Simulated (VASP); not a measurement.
## From VASP inputs to the unnamed code: GaAs (strained zincblende)

INCAR

```
NSW = 0
LASPH = .TRUE.
PREC = Accurate
NELM = 120
SIGMA = 0.01
LELF = .TRUE.
ALGO = Normal
LWAVE = .FALSE.
ENCUT = 520
METAGGA = R2SCAN
LREAL = .FALSE.
LCHARG = .TRUE.
ISMEAR = 0
ISIF = 2
NBANDS = 16
IBRION = -1
EDIFF = 1E-7
```

KPOINTS

```
KPOINTS created by Atomic Simulation Environment
0
Gamma
8 8 8
0 0 0
```

KPOINTS_OPT

```
special points
6
Reciprocal
0.0000000000 0.0000000000 0.0000000000 1
-0.5000000000 -0.5000000000 0.0000000000 1
-0.3750000000 -0.3750000000 0.2500000000 1
-0.3750000000 0.0000000000 0.3750000000 1
0.0000000000 0.0000000000 0.5000000000 1
-0.5000000000 -0.2500000000 0.2500000000 1
```

POSCAR

```
Ga As
 1.0000000000000000
     0.0410876768000000    2.8316764961000001    2.8316764961000001
     2.8316764961000001    0.0410876768000000    2.8316764961000001
     2.8316764961000001    2.8316764961000001    0.0410876768000000
 Ga  As
   1   1
Cartesian
  0.0056029329173430  0.0056029329173430  0.0056029329173430
  1.4205072343326572  1.4205072343326572  1.4205072343326570
```

VASP ran with the recommended PBE PAW datasets (18 valence electrons in the cell).

Q: Write an unnamed-code input for this cell and level of theory.

A: 

```yaml
crystal:
  lattice:
    - [0.0410876768, 2.8316764961, 2.8316764961]
    - [2.8316764961, 0.0410876768, 2.8316764961]
    - [2.8316764961, 2.8316764961, 0.0410876768]
  atoms:
    - { symbol: Ga, position: [0.0009822055, 0.0009822055, 0.0009822055] }
    - { symbol: As, position: [0.2490177945, 0.2490177945, 0.2490177945] }
kpoints:
  mp_grid: { grid: [8, 8, 8] }
  band_path:
    path:
      - [0.0, 0.0, 0.0]
      - [-0.5, -0.5, 0.0]
      - [-0.375, -0.375, 0.25]
      - [-0.375, 0.0, 0.375]
      - [0.0, 0.0, 0.5]
      - [-0.5, -0.25, 0.25]
    npoints: 1
hamiltonian:
  xc: r2scan
scf:
  occupations: { method: fixed }
  n_extra_bands: 4
output:
  forces: true
  stress: true
  eigenvalues: true
```

Other inputs would serve too.

```
                              VASP  unnamed
gap between bands v and c  1.05 eV  1.07 eV
         least direct gap  1.05 eV  1.07 eV
                 pressure  1.9 GPa  1.8 GPa
```

The two codes use different PAW datasets and cutoffs. VASP's cell holds 18 valence electrons and the unnamed code's 28. The unnamed code's stress includes a Pulay correction; VASP's doesn't.

The r2SCAN single point behind this (2 atoms in its input) took 3.2 min of wall time on one MPI rank of Intel Xeon Platinum 8488C. The command was `mpirun -np 1 vasp_std`. The host was shared, so the time is rough.
